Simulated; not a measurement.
Level of theory: DFT PBE, scalar-relativistic, plane waves, PAW. All cells share a 420 eV cutoff and Γ-centred k meshes spaced at most about 0.3 Å⁻¹ (about 0.25 or finer for metals, 2π included). No spin polarisation.

Temperature and zero-point effects are left out.

**Question.** Order these relaxed structures of Zn₃CdS₄ by energy, lowest first, with the energy over the lowest of them.
A.

```cif
data_structure
_symmetry_space_group_name_H-M 'I-43m'
_symmetry_Int_Tables_number 217
_cell_length_a 6.6007
_cell_length_b 6.6007
_cell_length_c 6.6007
_cell_angle_alpha 90.000
_cell_angle_beta 90.000
_cell_angle_gamma 90.000
_cell_volume 287.59
loop_
_atom_site_label
_atom_site_type_symbol
_atom_site_symmetry_multiplicity
_atom_site_Wyckoff_symbol
_atom_site_fract_x
_atom_site_fract_y
_atom_site_fract_z
_atom_site_occupancy
Zn1 Zn 6 b 0.50000 0.00000 0.00000 1
Cd1 Cd 2 a 0.00000 0.00000 0.00000 1
S1 S 8 c 0.21439 0.21439 0.21439 1
```

B.

```cif
data_structure
_symmetry_space_group_name_H-M 'P4/mmm'
_symmetry_Int_Tables_number 123
_cell_length_a 4.7136
_cell_length_b 4.7136
_cell_length_c 7.0925
_cell_angle_alpha 90.000
_cell_angle_beta 90.000
_cell_angle_gamma 90.000
_cell_volume 157.58
loop_
_atom_site_label
_atom_site_type_symbol
_atom_site_symmetry_multiplicity
_atom_site_Wyckoff_symbol
_atom_site_fract_x
_atom_site_fract_y
_atom_site_fract_z
_atom_site_occupancy
Zn1 Zn 1 b 0.00000 0.00000 0.50000 1
Zn2 Zn 2 h 0.50000 0.50000 0.26180 1
Cd1 Cd 1 a 0.00000 0.00000 0.00000 1
S1 S 4 i 0.00000 0.50000 0.25797 1
```

**Answer.** B (0 meV/atom), A (12 meV/atom). Forms: B P4/mmm; A I-43m. Counting S atoms around Cd and Zn (those within 1.25 times the shortest such distance or 1.15 times the sum of covalent radii; a plus sign parts nearer from farther groups; the shortest distance is added where it is long for a bond; a slash parts the counts of unlike sites): B has Zn 4/8 from 2.9 Å, Cd 8 from 3.0 Å; A has Zn 4+4 from 2.7 Å, Cd 4. Both come from invented guesses. The lowest form computed isn't among them: it has Zn and Cd ordered on zinc blende sites, space group I-42m (No. 121), 21.5 Å³/atom and lies 0.71 eV/atom below the best shown.

The k mesh leaves some 4 meV/atom of noise in the energy of each metallic cell. Cells relaxed within their symmetry can be saddle points. Some candidate types were left out of the draw beforehand, so a known form may be missing.
